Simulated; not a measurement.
**Ga2N: computed properties**

Method: DFT PBE, scalar-relativistic, plane waves, PAW.

Settings: cutoff 420 eV, Γ-centred mesh 14×14×14 on the computed 3-atom cell, Gaussian smearing of 0.10 eV; no spin polarisation.

The structure is relaxed at this level of theory with its symmetry kept, and needn't be the ground state of this composition.

```xyz
3
Lattice="0.0000 2.8511 2.8511 2.8511 0.0000 2.8511 2.8511 2.8511 0.0000" Properties=species:S:1:pos:R:3 pbc="T T T"
Ga    1.4255    1.4255    1.4255
Ga    4.2766    4.2766    4.2766
N     2.8511    2.8511    2.8511
```

- Space group: Fm-3m (No. 225)
- Volume per atom: 15.45 Å³
- Formation energy from the elements' standard states (uncorrected): +0.804 eV/atom
- Kohn–Sham band gap: none (metal)
- Density of states at the Fermi level: 1.0 states/eV per cell
- Orbital (Löwdin) character within 0.5 eV of the Fermi level: N 2p 40 %, Ga 4s 39 %, Ga 4p 18 %
- Bader charge by site (e): Ga (2 in the cell) 0.57, N (1 in the cell) -1.14

Another cell of Ga2N relaxed alike, in P-3m1, lies 0.67 eV/atom lower, so this cell isn't the stable form at this level.

The cell was found from a structure generator's guess, not taken from experiment. Löwdin shares on free-atom orbitals overweight diffuse shells.

Wall time of the runs with 3 atoms in the input, where recorded: PBE single point, 27 s; PBE cell relaxation (2 runs), 27 to 51 s each. They ran on one thread of Arm Neoverse V1. Launch command: `dft run input.yaml --threads 1 --pin off --max-ram 2560MiB --backend cpu --events-out ev --progress --plain --runs-dir out`. This isn't a like-for-like benchmark. The hosts were shared, and the program was a development build.
